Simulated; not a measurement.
Computed with DFT PBE, scalar-relativistic, plane waves, PAW, and for the lanthanide a 4f-in-core norm-conserving potential. All cells share a 690 eV cutoff and Γ-centred k meshes spaced about 0.3 Å⁻¹ or finer (0.25 for metals, 2π included). No spin polarisation in the final relaxations.

Temperature and zero-point effects are left out. All come from trial cells, and lower structures may exist.

Question: Which of these relaxed structures of TmGa3Hg3As2N4 is the lowest in energy?
A.

Space group P1 (No. 1). a = 3.214 Å, b = 8.382 Å, c = 9.823 Å, α = 85.10°, β = 81.21°, γ = 79.91°
| atom | site | symmetry | x | y | z |
| --- | --- | --- | --- | --- | --- |
| Tm | 1a | 1 | 0.7546 | 0.9389 | 0.0431 |
| Ga | 1a | 1 | 0.0360 | 0.3179 | 0.0616 |
| Ga | 1a | 1 | 0.9633 | 0.6930 | 0.8501 |
| Ga | 1a | 1 | 0.6332 | 0.3447 | 0.8243 |
| Hg | 1a | 1 | 0.8565 | 0.3078 | 0.4140 |
| Hg | 1a | 1 | 0.3131 | 0.6319 | 0.2309 |
| Hg | 1a | 1 | 0.0558 | 0.7879 | 0.5856 |
| As | 1a | 1 | 0.1409 | 0.9215 | 0.3096 |
| As | 1a | 1 | 0.7997 | 0.1514 | 0.6413 |
| N | 1a | 1 | 0.0559 | 0.4613 | 0.8754 |
| N | 1a | 1 | 0.9048 | 0.4389 | 0.2221 |
| N | 1a | 1 | 0.3717 | 0.8030 | 0.9357 |
| N | 1a | 1 | 0.6146 | 0.2018 | 0.0063 |

B.

Space group P1 (No. 1). a = 3.363 Å, b = 8.241 Å, c = 9.982 Å, α = 105.61°, β = 91.80°, γ = 90.18°
| atom | site | symmetry | x | y | z |
| --- | --- | --- | --- | --- | --- |
| Tm | 1a | 1 | 0.2957 | 0.8246 | 0.6887 |
| Ga | 1a | 1 | 0.2826 | 0.2109 | 0.5578 |
| Ga | 1a | 1 | 0.7734 | 0.8554 | 0.4503 |
| Ga | 1a | 1 | 0.7779 | 0.4578 | 0.4945 |
| Hg | 1a | 1 | 0.6110 | 0.7531 | 0.1914 |
| Hg | 1a | 1 | 0.2779 | 0.2545 | 0.1902 |
| Hg | 1a | 1 | 0.8092 | 0.4054 | 0.8660 |
| As | 1a | 1 | 0.2967 | 0.1545 | 0.9294 |
| As | 1a | 1 | 0.3239 | 0.6884 | 0.9374 |
| N | 1a | 1 | 0.7902 | 0.3180 | 0.6284 |
| N | 1a | 1 | 0.7846 | 0.6966 | 0.5746 |
| N | 1a | 1 | 0.2782 | 0.9730 | 0.5295 |
| N | 1a | 1 | 0.2691 | 0.3513 | 0.4061 |

Answer: B. It has space group P1 (No. 1); the next, A, with space group P1 (No. 1), lies 46 meV/atom higher. Counting As or N atoms around Ga, Hg and Tm (for each partner element, those within 1.25 times its shortest distance or 1.15 times the sum of covalent radii, where it is the nearest in units of that sum or under 1.3; a plus sign parts groups by distance over the sum of covalent radii; a slash parts the counts of unlike sites), the lowest has Tm 5, Ga 3/4, Hg 1/2/5 and the next has Tm 3+2, Ga 3/4, Hg 2/3.

Spin–orbit coupling, which can matter for Hg, is left out. Cells relaxed within their symmetry can be saddle points; a later kick test found a lower structure for TmGa3Hg3As2N4 P1.

Some candidate types were left out of the draw beforehand, so a known form may be missing.

The lanthanide is trivalent by construction, without f bands, f moments or other valences.

Wall-clock times with 13 atoms in the input, where recorded: PBE single point (2 runs), 7.1 to 7.2 s each; PBE cell relaxation (2 runs), 80 to 83 s each. They ran on 8 threads of Intel Xeon 6975P-C (Granite Rapids). Launch command: `dft run input.yaml --threads 8 --pin off --max-ram 28672MiB --backend cpu --events-out ev --progress --plain --runs-dir out`. This isn't a like-for-like benchmark. The hosts were shared, so the times are rough. The program was a development build.
